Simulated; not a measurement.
# AlGaP2: a single-point run

The task is a single-point run on AlGaP2. The structure is shown as the input types it. The cell is built on a prototype (ordering on zincblende) and needn't be the phase found in nature.

Program: an electronic-structure code. Level of theory: density functional or hybrid calculation with the settings of its input, plane waves (as first typed). These are calculated values, not measurements.

3 further runs of the same task are left out: 1 for a known fault of the program, 2 that didn't finish.

**1. The starting structure**

The structure is trigonal, space group R3m (No. 160). Conventional cell: a = 3.865 Å, b = 3.865 Å, c = 18.934 Å, α = 90.00°, β = 90.00°, γ = 120.00°. Al (site symmetry 3m) is surrounded by 4 P at 2.37 Å. Ga (site symmetry 3m) has 4 P at 2.37 Å as nearest neighbours. P (site symmetry 3m) has 3 Al at 2.37 Å and 1 Ga at 2.37 Å as nearest neighbours. P (site symmetry 3m) is surrounded by 3 Ga at 2.37 Å and 1 Al at 2.37 Å.

Coordinates:

```cif
data_structure
_symmetry_space_group_name_H-M 'R3m:H'
_symmetry_Int_Tables_number 160
_cell_length_a 3.8651
_cell_length_b 3.8651
_cell_length_c 18.9340
_cell_angle_alpha 90.000
_cell_angle_beta 90.000
_cell_angle_gamma 120.000
_cell_volume 244.96
loop_
_atom_site_label
_atom_site_type_symbol
_atom_site_symmetry_multiplicity
_atom_site_Wyckoff_symbol
_atom_site_fract_x
_atom_site_fract_y
_atom_site_fract_z
_atom_site_occupancy
Al1 Al 3 a 0.00000 0.00000 0.00019 1
Ga1 Ga 3 a 0.33333 0.66667 0.16655 1
P1 P 3 a 0.33333 0.66667 0.04157 1
P2 P 3 a 0.66667 0.33333 0.20835 1
```

**2. The calculation**

The input, input.yaml:

```yaml
crystal:
  lattice:
    - [1.9325469488, 1.1157565011, 6.3113310465]
    - [-1.9325469488, 1.1157565011, 6.3113310465]
    - [0.0, -2.2315130022, 6.3113310465]
  atoms:
    - { symbol: Al, position: [1.0001862368, 0.0001862368, 0.0001862368] }
    - { symbol: Ga, position: [0.4998881689, 0.4998881689, 0.4998881689] }
    - { symbol: P, position: [0.3749047532, 0.3749047532, 0.3749047532] }
    - { symbol: P, position: [0.8750208411, 0.8750208411, 0.8750208411] }
kpoints:
  mp_grid: { grid: [6, 6, 6] }
hamiltonian:
  xc: pbesol
scf:
  occupations: { method: fixed }
  n_extra_bands: 5
  max_iter: 83
output:
  forces: true
  stress: true
  eigenvalues: true
basis:
  ecutwfc: 120
```

Command:

```bash
$ dft run input.yaml --threads 4 --pin off --max-ram 3686MiB --backend cpu --events-out ev --progress --plain --runs-dir out
```

What happens when this is run?

The program finished normally, with warnings (cutoff below recommended). Its log warns: «basis.ecutwfc = 120 eV is below the records' recommended 420 eV ...»

In the input, basis.ecutwfc is 120. The cutoff lies far under what these potentials need. The potentials' recommended cutoff is 420 eV.

Run again and compare: delete basis.ecutwfc (the default then holds).

Timing: of two timed runs behind this (inputs of 4 atoms), the shorter took 0.59 s of wall time and the longer 1.4 s, on 4 threads (processor not recorded). Among them: PBEsol single point, 1.4 s. The program was a development build.
